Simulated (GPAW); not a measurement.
Runs of GPAW 26.7.0 on PtS. Symmetry: F-43m, No. 216, cubic system. The conventional cell has a = 5.791 Å, b = 5.791 Å, c = 5.791 Å, α = 90.00°, β = 90.00°, γ = 90.00°. Around Pt (site symmetry -43m) lie 4 S at 2.51 Å. S (site symmetry -43m) is surrounded by 4 Pt at 2.51 Å. The cell comes from a database or a generator and needn't be the stable form of this composition.

```csv
task,level,potentials or basis,spin,U,k mesh,cutoff (eV),smearing,maxiter,data set,convergence,mesh quality,gap on the mesh (eV),pressure (GPa),moment (μB)
electron localisation function,LDA,"the program's PAW data sets (release 1.2.1) made for this functional, newer versions, pw",off,-,4 × 4 × 4,510,fermi-dirac 0.01 eV,150,S v3,-,coarse,none,-19.3,-
single point,r2SCAN+U,"GPAW PAW data sets (gpaw-data 1.2.1), pw","collinear, ferromagnetic start",Pt d U = 8 eV,6 × 6 × 6,600,gaussian 0.05 eV,150,-,-,not flagged,none,-14.7,(a)
single point,PBE,"GPAW PAW data sets (gpaw-data 1.2.1), pw",off,-,7 × 7 × 7,500,fermi-dirac 0.05 eV,120,-,default,not flagged,none,-13.4,-
single point,LDA,"the program's PAW data sets (release 1.2.1) made for this functional, pw","collinear, ferromagnetic start",-,6 × 6 × 6,600,gaussian 0.05 eV,150,-,-,not flagged,none,(b),0.00
single point,PBE,"GPAW PAW data sets (gpaw-data 1.2.1), pw",off,-,7 × 7 × 7,450,fermi-dirac 0.05 eV,120,-,default,not flagged,none,-13.6,-
```

Alike in all rows: cell as given.

Task: Estimate the missing entries.

Result: (a) 0.19; (b) -19.4.

Caveats: some runs use coarse meshes; the cutoff is short for stress and forces, so pressures can be off by a GPa or more (some runs); so large a pressure means that the cell lies far from this level's equilibrium, or that cutoff or potentials fall short (some runs); the PAW data sets were made with another functional, which shifts forces and pressure a little (some runs).

A k mesh can miss the band edges, and the runs leave out spin-orbit coupling on Pt.

A gap of «none» marks a metal or a gap under the smearing width.

Not every run made on this cell is shown here.

Cost: 5 timed runs behind this (inputs of 2 atoms) took 6.5 s to 4.1 min of wall time each (median 14 s), on one thread of Arm Neoverse V2 or Intel Xeon at 2.7 GHz. Among them: PBE single point (2 runs), 9.3 to 14 s each; LDA single point, 21 s; r2SCAN+U single point, 4.1 min. This isn't a like-for-like benchmark. The hosts were shared, so the times are rough.
